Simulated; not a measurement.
Theory: DFT PBE, scalar-relativistic, plane waves, PAW. Settings: cutoff 420 eV, Γ-centred meshes spaced at most about 0.3 Å⁻¹, and about 0.25 Å⁻¹ or finer for metals (2π included), Gaussian smearing. No spin polarisation.

These are static total energies at zero pressure.

Compare these two cells of TlHg3S2, each relaxed at this level.

A.

```
Tl Hg S
1.0
     5.60472    0.00000    0.00000
    -2.80236    4.85383    0.00000
     0.00000    0.00000    5.51647
Tl Hg S
1 3 2
Direct
  0.66667 0.33333 0.00000
  0.00000 0.00000 0.50000
  0.00000 0.00000 0.00000
  0.33333 0.66667 0.50000
  0.33333 0.66667 0.00000
  0.66667 0.33333 0.50000
```

B.

```
Tl Hg S
1.0
     3.89073    0.00000    0.00000
     0.00000    6.56953    0.00000
     0.00000    0.00000    6.60693
Tl Hg S
1 3 2
Direct
  0.50000 0.50000 0.35661
  0.50000 0.00000 0.71937
  0.50000 0.00000 0.13586
  0.50000 0.50000 0.79299
  0.00000 0.50000 0.05927
  0.00000 0.00000 0.43590
```

Question: Which is lower in energy, and by how much?

Answer: B is lower, by 41 meV/atom. A has space group P-6m2 (No. 187), 25.0 Å³/atom and no gap on its mesh; B has space group Pmm2 (No. 25), 28.1 Å³/atom and no gap. Counting S atoms around Hg and Tl (those within 1.25 times the shortest such distance or 1.15 times the sum of covalent radii, 1.27 where that leaves under three; a plus sign parts nearer from farther groups; the shortest distance is added where it exceeds 1.18 times the sum of covalent radii; a slash parts the counts of unlike sites), A has Tl 2+3, Hg 3 from 3.2 Å/2+3 and B has Tl 2, Hg 2. The lower one is the more open, so pressure narrows the difference. Both come from invented guesses. The lowest form computed isn't among them: it has space group P-3m1 (No. 164), 26.0 Å³/atom and lies 93 meV/atom below the best shown.

These runs have no spin–orbit coupling, which can matter for Hg and Tl. In P-6m2, Pmm2 an odd number of electrons in the primitive cell allows no gap without spin; a larger cell or a magnetic state could open one. Cells relaxed within their symmetry can be saddle points. Some candidate types were left out of the draw beforehand, so a known form may be missing.
